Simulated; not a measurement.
Put InGaO in P4/mmm (No. 123): In on 1a; Ga on 1c; O on 1d.

The calculation used DFT PBE, scalar-relativistic, plane waves, PAW. Cutoff 420 eV, Γ-centred mesh, Gaussian smearing, no spin polarisation.

The zero of energy is the elements' standard structures at the same level (O₂ as a molecule); no fitted shifts are applied.

Task: Give the relaxed lattice parameters and positions.

Result:

Space group P4/mmm (No. 123). a = 4.130 Å, b = 4.130 Å, c = 3.782 Å, α = 90.00°, β = 90.00°, γ = 90.00°
| atom | site | symmetry | x | y | z |
| --- | --- | --- | --- | --- | --- |
| In | 1a | 4/mmm | 0.0000 | 0.0000 | 0.0000 |
| Ga | 1c | 4/mmm | 0.5000 | 0.5000 | 0.0000 |
| O | 1d | 4/mmm | 0.5000 | 0.5000 | 0.5000 |

Around In lie 4 Ga at 2.92 Å; around Ga lie 2 O at 1.89 Å and 4 In at 2.92 Å; O is surrounded by 2 Ga at 1.89 Å. Another local minimum with the same sites may exist.

Task: Where does its energy lie, and is it a metal?

Result: The formation energy is −0.35 eV/atom. The gap on the 12×12×12 mesh of the 3-atom cell is 0 eV (a metal).

The last run used Gaussian smearing of 0.10 eV. A structure relaxed within its symmetry needn't be a true minimum. Another cell of InGaO relaxed alike, in P6_3/mmc, lies 222 meV/atom lower, so this cell isn't the stable form at this level.

Wall-clock times, where recorded: PBE single point (3 runs, 3 atoms), 2.4 to 7.3 s each; PBE cell relaxation (3 runs, 3 to 6 atoms), 27 to 84 s each. They ran on one thread of Intel Xeon at 2.7 GHz. This isn't a like-for-like benchmark. The hosts were shared, and the program was a development build.
